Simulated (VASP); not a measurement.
# NaH: two structures compared in the RPA: rocksalt and zincblende

NaH, Fm-3m (no. 225), 2 atoms in the cell. PBE, RPA total energies; PAW potentials Na_sv_GW, H_GW (PBE set).

## Input

INCAR.step1:
```
EDIFF = 1E-7
EDIFFG = -0.003
ENCUT = 540
GGA = PE
IBRION = 2
ISIF = 3
ISMEAR = 0
LASPH = T
LCHARG = F
LREAL = F
LWAVE = F
NSW = 40
PREC = Accurate
SIGMA = 0.05
```

INCAR.step3:
```
ALGO = Normal
EDIFF = 1E-8
ENCUT = 400
GGA = PE
ISMEAR = 0
KPAR = 4
LASPH = T
LCHARG = F
LREAL = F
LWAVE = T
PREC = Accurate
SIGMA = 0.05
```

INCAR.step4:
```
AEXX = 1.0
AGGAC = 0.0
ALDAC = 0.0
ALGO = Eigenval
EDIFF = 1E-8
ENCUT = 400
GGA = PE
HFRCUT = -1
ISMEAR = 0
KPAR = 4
LASPH = T
LCHARG = F
LHFCALC = T
LREAL = F
LWAVE = F
NELM = 1
PREC = Accurate
PRECFOCK = Fast
SIGMA = 0.05
```

INCAR.step5:
```
ALGO = ACFDT
EDIFF = 1E-8
ENCUT = 400
ESF_SPLINES = T
GGA = PE
ISMEAR = 0
LASPH = T
LCHARG = F
LREAL = F
LWAVE = F
NOMEGA = 12
PREC = Accurate
PRECFOCK = Fast
SIGMA = 0.05
```

KPOINTS.step1:
```
k-points
0
Gamma
  12 12 12
```

KPOINTS.step2:
```
k-points
0
Gamma
  11 11 11
```

KPOINTS.step3:
```
k-points
0
Gamma
  7 7 7
```

KPOINTS.step5:
```
k-points
0
Gamma
  5 5 5
```

POSCAR.step1:
```
NaH
1.0
    0.0000000000      2.4400000000      2.4400000000
    2.4400000000      0.0000000000      2.4400000000
    2.4400000000      2.4400000000      0.0000000000
Na H
1 1
Direct
    0.0000000000      0.0000000000      0.0000000000
    0.5000000000      0.5000000000      0.5000000000
```

POSCAR.step2:
```
NaH
1.0
    0.0000000000      2.5963533393      2.5963533393
    2.5963533393      0.0000000000      2.5963533393
    2.5963533393      2.5963533393      0.0000000000
Na H
1 1
Direct
    0.0000000000      0.0000000000      0.0000000000
    0.2500000000      0.2500000000      0.2500000000
```

Commands (each step's output is kept before the next begins):
```
cat potpaw_PBE.64/Na_sv_GW/POTCAR potpaw_PBE.64/H_GW/POTCAR > POTCAR
cp INCAR.step1 INCAR
cp KPOINTS.step1 KPOINTS
cp POSCAR.step1 POSCAR
mpirun -np 4 vasp_std > vasp.out
cp CONTCAR CONTCAR.first
rm WAVECAR CHG
cp KPOINTS.step2 KPOINTS
cp POSCAR.step2 POSCAR
mpirun -np 4 vasp_std > vasp.out
cp CONTCAR CONTCAR.second
rm WAVECAR CHG
cp CONTCAR.first POSCAR
cp INCAR.step3 INCAR
cp KPOINTS.step3 KPOINTS
mpirun -np 4 vasp_std > vasp.out
cp CONTCAR.first POSCAR
cp INCAR.step4 INCAR
mpirun -np 4 vasp_std > vasp.out
rm WAVECAR CHG
cp CONTCAR.first POSCAR
cp INCAR.step5 INCAR
cp KPOINTS.step5 KPOINTS
mpirun -np 4 vasp_std > vasp.out
rm WAVECAR CHG
cp CONTCAR.second POSCAR
cp INCAR.step3 INCAR
cp KPOINTS.step3 KPOINTS
mpirun -np 4 vasp_std > vasp.out
cp CONTCAR.second POSCAR
cp INCAR.step4 INCAR
mpirun -np 4 vasp_std > vasp.out
rm WAVECAR CHG
cp CONTCAR.second POSCAR
cp INCAR.step5 INCAR
cp KPOINTS.step5 KPOINTS
mpirun -np 4 vasp_std > vasp.out
```

## Result

- RPA energy difference (meV/atom): 61.1

Energy of zincblende less rocksalt, each relaxed in PBE:

| Method | meV/atom |
|---|---|
| PBE | 47.8 |
| Exact exchange, no correlation | 25 |
| RPA | 61.1 |

VASP 6.6.1 took 390 s on 4 cores (Intel Xeon 6975P-C (Granite Rapids)), a shared host.
